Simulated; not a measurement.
AlP in the wurtzite structure, relaxed with r2SCAN. It is hexagonal, P6_3mc (No. 186); a = 3.867 Å, c = 6.352 Å in the conventional setting, 20.56 Å³ an atom. Around Al lie 4 P at 2.37–2.38 Å; around P lie 4 Al at 2.37–2.38 Å.

The axes x, y and z are those of this cell:
```
CELL_PARAMETERS angstrom
3.86657 0.00000 0.00000
-1.93328 3.34855 0.00000
0.00000 0.00000 6.35211
ATOMIC_POSITIONS crystal
Al 0.33333 0.66667 0.00016
Al 0.66667 0.33333 0.50016
P 0.33333 0.66667 0.37484
P 0.66667 0.33333 0.87484
```

Unstrained: The PBE gap is indirect, 1.951 eV (Γ to M), below the direct gap of 2.409 eV at Γ. The r2SCAN gap is indirect, 2.300 eV (Γ to M), below the direct gap of 2.912 eV at Γ. With HSE06 the valence top lies at Γ and the conduction bottom at M, 2.668 eV higher; the smallest vertical gap, at Γ, is 3.226 eV. Meshes: PBE 12×12×4, r2SCAN 12×12×4, HSE06 6×6×4. Strains are changes of length per length. After each strain the atoms were relaxed again with r2SCAN within the symmetry that the strain leaves, so tilts or polar shifts that break it weren't tested; points keep the names that they have in the unstrained zone. All values are calculated for a non-magnetic cell, which may be hypothetical.

Question: Estimate what uniaxial -4.99 % along x, other directions held does to the gap.

Answer: PBE: the gap goes from 1.951 to 1.569 eV (-0.382 eV). r2SCAN: the gap goes from 2.300 to 1.907 eV (-0.393 eV). HSE06: the gap goes from 2.668 to 2.276 eV (-0.392 eV). The r2SCAN energy rises by 28.1 meV an atom.

Question: Apply biaxial -5.36 % in x and y, z held. How far does the gap move, against the unstrained cell?

Answer: PBE: the gap goes from 1.951 to 1.539 eV (-0.412 eV); the edges move from Γ → M to Γ → K. r2SCAN: the gap goes from 2.300 to 1.826 eV (-0.474 eV); the edges move from Γ → M to Γ → K. HSE06: the gap goes from 2.668 to 2.217 eV (-0.451 eV); the edges move from Γ → M to Γ → K. The r2SCAN energy rises by 92.3 meV an atom.

The meshes of the hybrids are coarse, so their gaps aren't converged to the digits shown.

Wall time of the runs with 4 atoms in the input: PBE single point (3 runs), 2.2 to 22 s each; r2SCAN single point (3 runs), 4.7 to 40 s each; HSE06 single point (3 runs), 39 s to 8.5 min each. They ran on 2 to 4 threads (processor not recorded). The times give a sense of scale, and aren't a controlled comparison. The program was a development build.
